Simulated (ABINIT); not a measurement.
# CoO (P-6m2) in ABINIT: single point with LDA+U

Aim: the single point of CoO with LDA+U.

All numbers are computed with ABINIT 10.8.3 (patched build); they aren't measurements. Logs are shortened: lines on timing, memory, paths and dates and some standing lists are left out, and cuts for length are marked. The log counts tension as positive stress, the text compression.

### 1 The crystal as given

The structure is hexagonal, space group P-6m2 (No. 187). Conventional cell: a = 2.828 Å, b = 2.828 Å, c = 2.722 Å, α = 90.00°, β = 90.00°, γ = 120.00°. Co (site symmetry -6m2) is surrounded by 6 O at 2.13 Å. O (site symmetry -6m2) is surrounded by 6 Co at 2.13 Å.

The cell was built by a generator and needn't be a form met in nature.

### 2 Single point, LDA+U, collinear spin, ferromagnetic start

Input file run.abi:

```
# Pseudopotentials
pp_dirpath "./"
pseudos "Co.LDA_PW-JTH.xml, O.LDA_PW-JTH.xml"

# Structure
acell 3*1.0
rprim
     5.3449958572     0.0000000000     0.0000000000
    -2.6725073772     4.6289030395     0.0000000000
     0.0000000000     0.0000000000     5.1433053879
ntypat 2
znucl 27 8
natom 2
typat 1 2
xred
     0.0000000000     0.0000000000     0.5000000000
     0.6666700000     0.3333300000     0.0000000000

# Plane-wave basis
ecut 707.496042 eV
pawecutdg 48.0

# k points
kptopt 1
ngkpt 8 8 8
nshiftk 1
shiftk 0.0 0.0 0.0

# Exchange and correlation
ixc 7

# Bands and occupations
nband 16
occopt 3
tsmear 0.05 eV

# Spin
nsppol 2
spinat
     0.0000000000     0.0000000000     2.0000000000
     0.0000000000     0.0000000000     0.0000000000

# DFT+U
usepawu 1
lpawu 2 -1
upawu 1.0 0.0 eV
jpawu 0.7 0.0 eV

# SCF cycle
nstep 100
tolvrs 1.0e-9

# Output
iomode 3
prtwf 0
prtden 0
prteig 0
prtebands 0
```

Potentials or basis: JTH PAW LDA v2.0.

The run is started by

```
abinit run.abi > log 2>&1
```

run.abo:

```text
.Version 10.8.3 of ABINIT
 Symmetries : space group P-6 m 2 (#187); Bravais hP (primitive hexag.)
================================================================================
 Values of the parameters that define the memory need of the present run
     intxc =       0    ionmov =       0      iscf =      17    lmnmax =      18
     lnmax =       6     mgfft =      27  mpssoang =       3    mqgrid =    3001
     natom =       2  nloc_mem =       2    nspden =       2   nspinor =       1
    nsppol =       2      nsym =      12    n1xccc =       1    ntypat =       2
    occopt =       3   xclevel =       1
       mpw =         822          nfft =       17496          nkpt =          50
 PAW method is used; the additional fine FFT grid is defined by:
   mgfftf=        36    nfftf =     46656
================================================================================
================================================================================

--------------------------------------------------------------------------------
------------- Echo of variables that govern the present computation ------------
--------------------------------------------------------------------------------
 -outvars: echo values of preprocessed input variables --------
            acell      5.3449985848E+00  5.3449985848E+00  5.1433053879E+00 Bohr
              amu      5.89332000E+01  1.59994000E+01
             ecut      2.60000000E+01 Hartree
              ixc           7
            jpawu      2.57245255E-02  0.00000000E+00 Hartree
         kptrlatt        8    0    0      0    8    0      0    0    8
          kptrlen      4.11464431E+01
            lpawu           2      -1
            natom           2
            nband          16
            ngfft          27      27      24
          ngfftdg          36      36      36
             nkpt          50
           nspden           2
           nsppol           2
            nstep         100
             nsym          12
           ntypat           2
           occopt           3
        pawecutdg      4.80000000E+01 Hartree
           prtden           0
        prtebands           0
           prteig           0
            prtwf           0
            rprim      1.0000000000E+00  0.0000000000E+00  0.0000000000E+00
                      -5.0000000000E-01  8.6602540378E-01  0.0000000000E+00
                       0.0000000000E+00  0.0000000000E+00  1.0000000000E+00
          spgroup         187
           spinat      0.0000000000E+00  0.0000000000E+00  2.0000000000E+00
                       0.0000000000E+00  0.0000000000E+00  0.0000000000E+00
           tolvrs      1.00000000E-09
           tsmear      1.83746611E-03 Hartree
            typat      1  2
            upawu      3.67493222E-02  0.00000000E+00 Hartree
          usepawu           1
           useylm           1
           xangst      0.0000000000E+00  0.0000000000E+00  1.3608599991E+00
[... 210 lines left out ...]
 frms,max,avg= 1.0119082E-29 1.7526764E-29   0.000E+00  0.000E+00  0.000E+00 e/A
 length scales=  5.344998584834  5.344998584834  5.143305387900 bohr
              =  2.828451441484  2.828451441484  2.721719998145 angstroms
 Fermi (or HOMO) energy (hartree) =   0.37351   Average Vxc (hartree)=  -0.46210
 Magnetization (Bohr magneton)=  1.09734060E-01
 Total spin up =  1.14451330E+01   Total spin down =  1.15548670E+01
 Eigenvalues (hartree) for nkpt=  50  k points, SPIN UP:
 kpt#   1, nband= 16, wtk=  0.00195, kpt=  0.0000  0.0000  0.0000 (reduced coord)
  -3.08109   -1.74703   -1.74703   -1.74607   -0.36904    0.21492    0.21492    0.23936
   0.26218    0.36097    0.36097    0.37779    0.37779    0.41559    0.92218    0.97809
      occupation numbers for kpt#   1
   1.00000    1.00000    1.00000    1.00000    1.00000    1.00000    1.00000    1.00000
   1.00000    0.99891    0.99891    0.08872    0.08872    0.00000    0.00000    0.00000
 prteigrs : prtvol=0 or 1, do not print more k-points.

 Eigenvalues (hartree) for nkpt=  50  k points, SPIN DOWN:
 kpt#   1, nband= 16, wtk=  0.00195, kpt=  0.0000  0.0000  0.0000 (reduced coord)
  -3.08458   -1.75754   -1.74638   -1.74638   -0.37023    0.21666    0.21666    0.23793
   0.27388    0.33574    0.33574    0.38413    0.38413    0.41519    0.92486    0.97686
      occupation numbers for kpt#   1
   1.00000    1.00000    1.00000    1.00000    1.00000    1.00000    1.00000    1.00000
   1.00000    1.00000    1.00000    0.00307    0.00307    0.00000    0.00000    0.00000
 prteigrs : prtvol=0 or 1, do not print more k-points.

--- !EnergyTerms
iteration_state     : {dtset: 1, }
comment             : Components of total free energy in Hartree
kinetic             :  1.92333054029823E+01
hartree             :  4.23124017463696E+01
xc                  : -5.94212960632538E+00
Ewald energy        : -1.06723634726118E+02
psp_core            :  3.46013616104521E+00
local_psp           : -1.41373478487127E+02
PAW spherical_terms :  2.64247356332915E+01
internal            : -1.62608663875881E+02
'-kT*entropy'       : -1.45932866928806E-03
total_energy        : -1.62610123204551E+02
total_energy_eV     : -4.42484687002558E+03
...

--- !EnergyTermsDC
iteration_state     : {dtset: 1, }
comment             : '"Double-counting" decomposition of free energy'
band_energy         : -1.39447392584230E+01
Ewald energy        : -1.06723634726118E+02
psp_core            :  3.46013616104521E+00
xc_dc               : -4.04749760359194E+01
PAW spherical_terms : -4.92545092224293E+00
internal            : -1.62608664781658E+02
'-kT*entropy'       : -1.45932866928806E-03
total_energy_dc     : -1.62610124110327E+02
total_energy_dc_eV  : -4.42484689467303E+03
...

--- !EnergyTermsWithPAWCore
iteration_state     : {dtset: 1, }
comment             : 'Components of total free energy, including PAW core contributions'
Total energy        : -1.46586286226452E+03
Total energy DC     : -1.46586286317030E+03
Total energy (eV)   : -3.98881605287192E+04
Total energy DC (eV): -3.98881605533667E+04
...

 Cartesian components of stress tensor (hartree/bohr^3)
  sigma(1 1)=  9.17195050E-04  sigma(3 2)=  0.00000000E+00
  sigma(2 2)=  9.17195050E-04  sigma(3 1)=  0.00000000E+00
  sigma(3 3)=  1.08704104E-03  sigma(2 1)=  0.00000000E+00

-Cartesian components of stress tensor (GPa)         [Pressure= -2.8650E+01 GPa]
- sigma(1 1)=  2.69848100E+01  sigma(3 2)=  0.00000000E+00
- sigma(2 2)=  2.69848100E+01  sigma(3 1)=  0.00000000E+00
- sigma(3 3)=  3.19818516E+01  sigma(2 1)=  0.00000000E+00

== END DATASET(S) ==============================================================
================================================================================

 -outvars: echo values of variables after computation  --------
            acell      5.3449985848E+00  5.3449985848E+00  5.1433053879E+00 Bohr
           etotal     -1.6261012411E+02
            fcart     -0.0000000000E+00 -3.4084129210E-31 -0.0000000000E+00
                      -0.0000000000E+00  3.4084129210E-31 -0.0000000000E+00
            rprim      1.0000000000E+00  0.0000000000E+00  0.0000000000E+00
                      -5.0000000000E-01  8.6602540378E-01  0.0000000000E+00
                       0.0000000000E+00  0.0000000000E+00  1.0000000000E+00
           strten      9.1719505047E-04  9.1719505047E-04  1.0870410400E-03
                       0.0000000000E+00  0.0000000000E+00  0.0000000000E+00
           xangst      0.0000000000E+00  0.0000000000E+00  1.3608599991E+00
                       1.4142257207E+00  8.1650360057E-01  0.0000000000E+00
             xred      0.0000000000E+00  0.0000000000E+00  5.0000000000E-01
                       6.6666666667E-01  3.3333333333E-01  0.0000000000E+00
 Calculation completed.
```

It took 89 s on 1 thread of Arm Neoverse V2, shared host; peak memory 0.11 GiB.

What came out:

- Free energy: -4424.8469 eV
- Pressure: -28.7 GPa
- Band gap on the k mesh: none (metal or under the smearing width)
- Net moment: -0.11 μB per cell
- Site moments: Co -0.08; O -0.02 μB
- Valence electrons inside the program's atomic spheres: Co 15.38; O 4.42

Levels at points of the mesh, in eV from the Fermi level:
Spin up:
```
           k point  band 9  band 10  band 11  band 12  band 13  band 14
(0.00, 0.00, 0.00)   -3.03    -0.34    -0.34     0.12     0.12     1.15
(0.50, 0.00, 0.00)   -2.69    -0.52    -0.46    -0.28     0.99     5.94
(0.00, 0.00, 0.50)   -1.55    -1.55    -0.66     0.26     0.26     7.13
(0.50, 0.00, 0.50)   -1.51    -0.38    -0.31     0.02     1.36     5.78
```
Spin down:
```csv
k point,band 10,band 11,band 12,band 13,band 14,band 15
"(0.00, 0.00, 0.00)",-1.03,-1.03,0.29,0.29,1.13,15.00
"(0.50, 0.00, 0.00)",-1.19,-0.17,-0.02,0.50,5.94,9.00
"(0.00, 0.00, 0.50)",-1.30,-0.30,-0.22,-0.22,7.13,7.14
"(0.50, 0.00, 0.50)",-0.57,-0.11,0.08,0.87,5.82,11.05
```

Eigenvalues of the final occupation matrices:
```tsv
site	spin	trace	eigenvalues
atom 1	1	3.43	0.48 0.48 0.80 0.80 0.89
atom 1	2	3.50	0.67 0.67 0.71 0.71 0.75
```

Caveat: the pressure on the cell as given is tens of GPa. The state reached can hang on the start; a lower one may exist.
